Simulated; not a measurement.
# A free-standing layer: GeSb (GaSe-type layer)

A guessed layer is relaxed in its plane on PAW files, symmetry kept. The start:

```
CELL_PARAMETERS angstrom
4.01450 0.00000 0.00000
-2.00725 3.47666 0.00000
0.00000 0.00000 22.00000
ATOMIC_POSITIONS crystal
Ge 0.33333 0.66667 0.55455
Ge 0.33333 0.66667 0.44545
Sb 0.66667 0.33333 0.60752
Sb 0.66667 0.33333 0.39248
```

Level of theory: DFT with PBE, scalar-relativistic, in the program; a Γ-centred 12×12×1 k mesh, Fermi–Dirac smearing of 0.02 eV, no spin polarisation. LAPW: all electrons, basis error target 1 meV/atom; PAW: frozen-core files, cutoff 420 eV.

The relaxation takes a 12×12×1 mesh and no images along the normal. Single points take 16 Å of vacuum and a dipole correction. Whether the layer is stable against distortions or other structures wasn't tested.

Spin–orbit coupling is left out, which matters for the heavy atoms.

Question: What geometry does it relax to?

Answer: a = 4.117 Å, 4.989 Å between the outer atoms, shortest distance 2.489 Å. The cell:
```
Ge Sb
1.0
     4.11666    0.00000    0.00000
    -2.05833    3.56513    0.00000
     0.00000    0.00000   20.98910
Ge Sb
2 2
Direct
  0.33333 0.66667 0.55929
  0.33333 0.66667 0.44071
  0.66667 0.33333 0.61885
  0.66667 0.33333 0.38115
```

Question: What are its gap and its levels against the vacuum?

Answer: LAPW: gap 0.67 eV, valence top 4.76 eV below the vacuum level. PAW: gap 0.67 eV, valence top 4.76 eV below the vacuum level.

Question: How does its energy compare with the elements (Ge diamond, Sb A7)?

Answer: It lies at +0.083 eV/atom by LAPW and +0.083 eV/atom by PAW.

Question: Both vectors of the plane are scaled by 0.92, heights and fractions held. What does LAPW give?

Answer: The energy rises by 196.6 meV/atom, the mean stress in the plane is 13.1 N/m (positive in compression), and the sheet is: gap 0.14 eV, valence top 4.20 eV below the vacuum level. Read as harmonic, ΔE/(A·ε²) = C11 + C12 ≈ 130 N/m with the atoms clamped, a rough figure, since a strain of this size isn't harmonic.

Question: What changes if relativity is switched off, at the same positions?

Answer: LAPW then gives: gap 0.83 eV, valence top 5.05 eV below the vacuum level.

Cost: 6 timed runs behind this (inputs of 4 atoms) took 11 s to 1.8 min of wall time each (median 60 s), on 2 threads of Intel Xeon Platinum 8488C (Sapphire Rapids). Launch command: `dft run input.yaml --threads 2 --pin off --max-ram 5120MiB --backend cpu --events-out ev --progress --plain --runs-dir out`. The hosts were shared, so the times are rough. The program was a development build.
